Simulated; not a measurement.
Structure relaxation of KZr2

Level of theory: DFT PBE, scalar-relativistic, plane waves, PAW. Cutoff 420 eV, Γ-centred k mesh, Gaussian smearing, no spin polarisation in the final step.

KZr2 was placed on the AlB2 structure type (P6/mmm, No. 191), with K in place of Al, Zr in place of B, at a guessed volume.

```yaml
crystal:
  lattice:
    - [4.10800, 0.00000, 0.00000]
    - [-2.05400, 3.55763, 0.00000]
    - [0.00000, 0.00000, 4.43555]
  atoms:
    - { symbol: K, position: [0.00000, 0.00000, 0.00000] }
    - { symbol: Zr, position: [0.33333, 0.66667, 0.50000] }
    - { symbol: Zr, position: [0.66667, 0.33333, 0.50000] }
```

Cell and atoms relax at zero pressure; the relaxation can't lower the symmetry of the start. After a coarse first stage the cell is made exact in the group found at 0.06 Å.

Formation energies are uncorrected and refer to the elements' standard structures at the same level.

**Question.** Which crystal results?

**Answer.** It keeps P6/mmm (No. 191), but not the shape of the type it started on. Conventional cell: a = 5.806 Å, c = 2.930 Å. K is coordinated by 2 K at 2.93 Å and 12 Zr at 3.66 Å; Zr is coordinated by 2 Zr at 2.93 Å, 3 Zr at 3.35 Å and 6 K at 3.66 Å.

```cif
data_structure
_symmetry_space_group_name_H-M 'P6/mmm'
_symmetry_Int_Tables_number 191
_cell_length_a 5.8061
_cell_length_b 5.8061
_cell_length_c 2.9301
_cell_angle_alpha 90.000
_cell_angle_beta 90.000
_cell_angle_gamma 120.000
_cell_volume 85.54
loop_
_atom_site_label
_atom_site_type_symbol
_atom_site_symmetry_multiplicity
_atom_site_Wyckoff_symbol
_atom_site_fract_x
_atom_site_fract_y
_atom_site_fract_z
_atom_site_occupancy
K1 K 1 a 0.00000 0.00000 0.00000 1
Zr1 Zr 2 d 0.33333 0.66667 0.50000 1
```

**Question.** What are its volume, energy, density and gap?

**Answer.** The volume per atom is 28.51 Å³, the density is 4.30 g/cm³ and the energy over the elements is 1.04 eV/atom. The gap on the 12×12×16 mesh is 0 eV (a metal).

The final run used a 12×12×16 mesh on its 3-atom cell and 0.10 eV smearing. The k mesh leaves about 4 meV/atom of noise in metals. A later test with randomly moved atoms lowered the energy by 615 meV/atom on a coarse mesh, so it isn't stable against such moves and is likely a saddle point held by symmetry.

Cost: 7 runs of about 20 core-minutes in all, on Intel Xeon 6975P-C (Granite Rapids) (shared hosts).